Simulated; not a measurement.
# Zr₃Hg: from a trial structure to a relaxed crystal

Theory: DFT PBE, scalar-relativistic, plane waves, PAW. Cutoff 420 eV, Γ-centred k mesh, Gaussian smearing, no spin polarisation in the final step.

Zr₃Hg was placed on the Na3As structure type (P6_3/mmc, No. 194), with Hg in place of As, Zr in place of Na, at a guessed volume.

```
Zr Hg
1.0
     4.96413    0.00000    0.00000
    -2.48207    4.29906    0.00000
     0.00000    0.00000    8.67246
Zr Hg
6 2
Direct
  0.00000 0.00000 0.25000
  0.00000 0.00000 0.75000
  0.33333 0.66667 0.58330
  0.66667 0.33333 0.08330
  0.33333 0.66667 0.91670
  0.66667 0.33333 0.41670
  0.33333 0.66667 0.25000
  0.66667 0.33333 0.75000
```

Cell and atoms relax at zero pressure; the relaxation can't lower the symmetry of the start.

The zero of energy is the elements' standard structures at the same level; no fitted shifts are applied.

Task: Describe the relaxed structure.

Result: It keeps P6_3/mmc (No. 194). The result still has the Na3As structure. Conventional cell: a = 4.922 Å, c = 8.918 Å. Zr on Wyckoff site b (2 atoms of the primitive cell) is coordinated by 3 Hg at 2.84 Å and 6 Zr at 3.23 Å; around Zr on Wyckoff site f (4 atoms of the primitive cell) lie 1 Hg at 2.93 Å, 7 Zr at 3.05–3.23 Å and 3 Hg at 3.23 Å; Hg has 5 Zr at 2.84–2.93 Å and 6 Zr at 3.23 Å.

```
Zr Hg
1.0
     4.92151    0.00000    0.00000
    -2.46075    4.26215    0.00000
     0.00000    0.00000    8.91827
Zr Hg
6 2
Direct
  0.00000 0.00000 0.25000
  0.00000 0.00000 0.75000
  0.33333 0.66667 0.57876
  0.66667 0.33333 0.07876
  0.33333 0.66667 0.92124
  0.66667 0.33333 0.42124
  0.33333 0.66667 0.25000
  0.66667 0.33333 0.75000
```

Task: What are its volume, energy, density and gap?

Result: The volume per atom is 23.38 Å³. The density is 8.42 g/cm³, the energy over the elements is 0.13 eV/atom and the gap on the 12×12×6 mesh is 0 eV (a metal).

The final run used a 12×12×6 mesh on its 8-atom cell and 0.10 eV smearing. The k mesh leaves about 4 meV/atom of noise in metals. Spin–orbit coupling is left out. A structure relaxed within its symmetry needn't be a true minimum.

Cost: 2 runs of about 1.2 core-minutes in all, on AMD EPYC 9R45 (Zen 5) (shared hosts).